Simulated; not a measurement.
A relaxed cell of Be3CdS4 is given with its symmetry left out. The cell was found from a structure generator's guess, not taken from experiment.

These are results of DFT PBE, scalar-relativistic, plane waves, PAW, not measurements. Cutoff 420 eV, Γ-centred mesh, Gaussian smearing, no spin polarisation.

```cif
data_structure
_symmetry_space_group_name_H-M 'P 1'
_symmetry_Int_Tables_number 1
_cell_length_a 3.5866
_cell_length_b 3.5866
_cell_length_c 12.1832
_cell_angle_alpha 90.000
_cell_angle_beta 90.000
_cell_angle_gamma 120.000
_cell_volume 135.73
loop_
_atom_site_label
_atom_site_type_symbol
_atom_site_fract_x
_atom_site_fract_y
_atom_site_fract_z
_atom_site_occupancy
Be1 Be 0.00000 0.00000 0.74803 1
Be2 Be 0.33333 0.66667 0.97762 1
Be3 Be 0.33333 0.66667 0.51996 1
Cd1 Cd 0.00000 0.00000 0.23937 1
S1 S 0.00000 0.00000 0.03341 1
S2 S 0.00000 0.00000 0.57550 1
S3 S 0.33333 0.66667 0.34923 1
S4 S 0.33333 0.66667 0.80488 1
```

Formation energies are uncorrected and refer to the elements' standard structures at the same level.

(1) What space group does it have?

(2) What is its formation energy per atom?

(3) Is it a metal?

(4) From what recipe could a structure generator have reached it?

Answers

(1) P3m1 (No. 156), with Be and Cd ordered on wurtzite sites. Conventional cell: a = 3.587 Å, c = 12.183 Å. Be on its first site has 4 S at 2.10–2.18 Å; Be on its second site has 4 S at 2.10–2.18 Å; Cd is surrounded by 4 S at 2.47–2.51 Å; S on its first site has 3 Be at 2.18 Å and 1 Cd at 2.51 Å; 4 more sites not described.

(2) −0.847 eV/atom.

(3) No, the gap on the 12×12×4 mesh is 1.92 eV.

(4) One such recipe: species swapped into a database cell of MnZn3S4 (P3m1, No. 156). Other recipes can lead to the same cell.

The last run used a 12×12×4 mesh (in the run's order of axes) for its 8-atom cell and Gaussian smearing of 0.02 eV. Kohn–Sham gaps at this level usually fall short of measured ones. The reference form of S is held partly by dispersion forces, which this level lacks. Symmetry constrained the relaxation, so the result can be a saddle point. Another cell of the same search, in Pmn2_1, lies 67 meV/atom lower, so this cell isn't the stable form at this level.

Cost: 3 of the runs behind this (PBE cell relaxation; inputs of 8 to 16 atoms) took 17 s to 4 min of wall time each, on one thread of AMD EPYC 7R43 (Zen 3). Launch command: `dft run input.yaml --threads 1 --pin off --max-ram 2560MiB --backend cpu --events-out ev --progress --plain --runs-dir out`. The hosts were shared with other jobs. The program was a development build.
